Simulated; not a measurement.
**Trial structures of Sn2F: starts and ends**

Method: DFT PBE, scalar-relativistic, plane waves, PAW. Settings: cutoff 420 eV, Γ-centred meshes spaced at most about 0.3 Å⁻¹, and about 0.25 Å⁻¹ or finer for metals (2π included), Gaussian smearing. No spin polarisation in the final relaxations.

Each guess was relaxed in cell and atoms at zero pressure, within the symmetry of its start. All energies are static (0 K, no zero-point motion). Coordination counts F atoms around Sn (those within 1.25 times the shortest such distance or 1.15 times the sum of covalent radii, 1.27 where that leaves under three; the shortest distance is added where it exceeds 1.18 times the sum of covalent radii; a slash parts the counts of unlike sites).

```tsv
guess	made from	start group	V start (Å³/atom)	end group	V end (Å³/atom)	coordination at the end	gap on mesh (eV)	E over the lowest end (meV/atom)
1	random cell	P-3m1	27.6	P-3m1	21.4	Sn 3 from 2.8 Å	0	12
2	random cell	P6mm	27.9	P6/mmm	22.7	Sn 3 from 2.9 Å	0	119
3	random cell	Fm-3m	24.2	Fm-3m (anti-fluorite)	23.0	Sn 4 from 2.8 Å	0	273
4	Hf2S type	P6_3/mmc	20.7	P6_3/mmc	21.8	Sn 3 from 2.8 Å	0	0
5	PrIr2 type	Fd-3m	22.0	Fd-3m	25.5	Sn 6 from 3.5 Å	0	480
6	EuGa2 type	P6/mmm	24.0	P6/mmm	22.1	Sn 6 from 3.3 Å	0	199
7	Cu2Se type	F-43m	20.9	?	?	?	?	?
```

Guess 7 as it starts:

```
Sn F
1.0
     0.00000    3.15272    3.15272
     3.15272    0.00000    3.15272
     3.15272    3.15272    0.00000
Sn F
2 1
Direct
  0.75000 0.75000 0.75000
  0.50000 0.50000 0.50000
  0.00000 0.00000 0.00000
```

Problem. Predict the end of this guess and its energy over the lowest end.

Solution. It ends in space group F-43m (No. 216), with a = 6.700 Å, 25.1 Å³/atom and no gap. It lies 212 meV/atom over the lowest end, above guess 6 and below guess 3. Counting F atoms around Sn, this end has Sn 4 from 2.9 Å/6 from 3.4 Å and the lowest (guess 4) has Sn 3 from 2.8 Å.

```
Sn F
1.0
     0.00000    3.35019    3.35019
     3.35019    0.00000    3.35019
     3.35019    3.35019    0.00000
Sn F
2 1
Direct
  0.75000 0.75000 0.75000
  0.50000 0.50000 0.50000
  0.00000 0.00000 0.00000
```

Energies over the elements count from the elements' standard structures at the same level (F₂ as a molecule), with no fitted energy shifts. The references include grey tin.

Problem. Is the lowest end bound against the elements?

Solution. Yes: its formation energy is −0.80 eV/atom. Whether it is stable depends on the other phases of the system, which aren't compared here.

The k mesh leaves some 4 meV/atom of noise in the energy of each metallic cell. Weakly bound directions are ill-defined at this level, which has no dispersion term (P6_3/mmc), and this can change margins and order among such cells. In P-3m1, P6/mmm at 22.7 Å³/atom, P6/mmm at 22.1 Å³/atom, F-43m, Fm-3m an odd number of electrons in the primitive cell allows no gap without spin; a larger cell or a magnetic state could open one. A magnetic state wasn't ruled out in cells without spin, among them F-43m, Fm-3m. Cells relaxed within their symmetry can be saddle points. A lower structure may well exist outside this small set. Some structure types and database cells were kept out of the candidates from the start, so a known form may be missing.

Cost: 7 of the runs behind this (PBE cell relaxation; inputs of 3 to 6 atoms) needed 39 s to 2.2 min of wall time each (median 53 s), on one thread of Arm Neoverse V2. Launch command: `dft run input.yaml --threads 1 --pin off --max-ram 2560MiB --backend cpu --events-out ev --progress --plain --runs-dir out`. The hosts were shared with other jobs. The program was a development build.
